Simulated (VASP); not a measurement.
The system is AlAs.

```
Al As
1.0
     4.06441    0.00000    0.00000
    -2.03220    3.51988    0.00000
     0.00000    0.00000    5.08024
Al As
2 2
Cartesian
  0.0000 2.3466 1.2701
  2.0322 1.1733 3.8102
  2.0322 1.1733 1.2701
  0.0000 2.3466 3.8102
```

The cell was built by a generator and needn't be a form met in nature.

| Property | Result |
| --- | --- |
| Program | VASP 6.6.1 |
| Task | relaxation of cell and atoms |
| Functional | PBE |
| Potentials or basis | VASP PAW PBE potentials, release 64 (Al, As) |
| Cutoff | 600 eV |
| k mesh | 6 × 6 × 4 |
| Occupations | fermi-dirac, width 0.02 eV |
| Spin | no spin polarisation |

At the start: pressure 21.7 GPa; volume 18.17 Å³/atom.

Q: Where does the relaxation end?

A: Over 9 steps the energy falls by 254.8 meV/atom and the volume is 22.56 Å³/atom (+24.2 %); space group P6_3/mmc (No. 194, to 0.05 Å).

The path:
```csv
step,energy change (eV),largest force (eV/Å),pressure (GPa),volume (Å³)
1,0.0000,0.0000,21.66,72.68
2,-0.7302,0.0000,-6.22,101.68
3,-0.9778,0.0000,-0.02,89.85
4,-0.9778,0.0000,-0.29,90.21
5,-0.9985,0.0000,-0.18,90.12
6,-1.0189,0.0000,0.25,89.89
7,-1.0189,0.0000,0.28,89.88
8,-1.0191,0.0000,-0.17,90.51
9,-1.0192,0.0000,0.01,90.25
```

Final structure:
```yaml
crystal:
  lattice:
    - [4.25693, 0.00000, 0.00000]
    - [-2.12847, 3.68661, 0.00000]
    - [0.00000, 0.00000, 5.75075]
  atoms:
    - { symbol: Al, position: [0.33333, 0.66667, 0.25000] }
    - { symbol: Al, position: [0.66667, 0.33333, 0.75000] }
    - { symbol: As, position: [0.66667, 0.33333, 0.25000] }
    - { symbol: As, position: [0.33333, 0.66667, 0.75000] }
```

Time and hardware: the PBE cell relaxation behind this (4 atoms in its input) took 1.7 min on one MPI rank of Intel Xeon Platinum 8488C (Sapphire Rapids). Command: `mpirun -np 1 vasp_std > vasp.out`. The host was shared with other jobs.
